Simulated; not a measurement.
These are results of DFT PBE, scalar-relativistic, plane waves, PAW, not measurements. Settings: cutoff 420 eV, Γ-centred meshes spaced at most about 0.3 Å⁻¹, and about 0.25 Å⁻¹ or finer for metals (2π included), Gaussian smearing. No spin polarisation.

Each guess is relaxed in cell and atoms at zero pressure, on a coarse mesh first where it starts far from rest and then on a converged one. The steps can't lower the symmetry of the start, but it can rise. Energies are static (0 K, no zero-point motion).

Two unrelaxed guesses for TaMo₄:

A.

Space group P4/mmm (No. 123). a = 4.952 Å, b = 4.952 Å, c = 4.267 Å, α = 90.00°, β = 90.00°, γ = 90.00°
| atom | site | symmetry | x | y | z |
| --- | --- | --- | --- | --- | --- |
| Ta | 1b | 4/mmm | 0.0000 | 0.0000 | 0.5000 |
| Mo | 4o | m2m. | 0.2560 | 0.5000 | 0.5000 |

B.

Space group Im-3m (No. 229). a = 5.659 Å, b = 5.659 Å, c = 5.659 Å, α = 90.00°, β = 90.00°, γ = 90.00°
```csv
atom,site,symmetry,x,y,z
Ta,2a,m-3m,0.0000,0.0000,0.0000
Mo,8c,.-3m,0.2500,0.2500,0.7500
```

Problem. Where do they end, and which end is lower?

Solution. A ends lower, by 0.44 eV/atom. A: P4/mmm at 20.9 Å³/atom → P4/mmm at 18.7 Å³/atom; B: Im-3m at 18.1 Å³/atom → Im-3m at 20.1 Å³/atom. Counting all near atoms (those within 1.25 times the shortest distance at each site; a plus sign parts nearer from farther groups), the end of A has Ta 2+8, Mo 5 and the end of B has Ta 8, Mo 2+6. End of A. Conventional cell: a = 5.944 Å, c = 2.639 Å. Ta is surrounded by 2 Ta at 2.64 Å and 8 Mo at 3.20 Å; Mo is surrounded by 1 Mo at 2.36 Å, 4 Mo at 2.53–2.64 Å and 2 Ta at 3.20 Å. End of B. Conventional cell: a = 5.859 Å. Ta is surrounded by 8 Mo at 2.54 Å; Mo is surrounded by 2 Ta at 2.54 Å and 6 Mo at 2.93 Å.

Cells without such a test can be saddle points. Shaken at random and relaxed again, the end of A falls into a cell with Ta and Mo ordered on bcc sites, space group C2/m (No. 12), 1.26 eV/atom lower and the lowest form computed, so it is a saddle point or a shallow minimum. Even the lowest of the cells shown lies +1.18 eV/atom against the elements. Spin–orbit coupling, which can matter for Ta, is left out. Some structure types and database cells were kept out of the candidates from the start, so a known form may be missing.
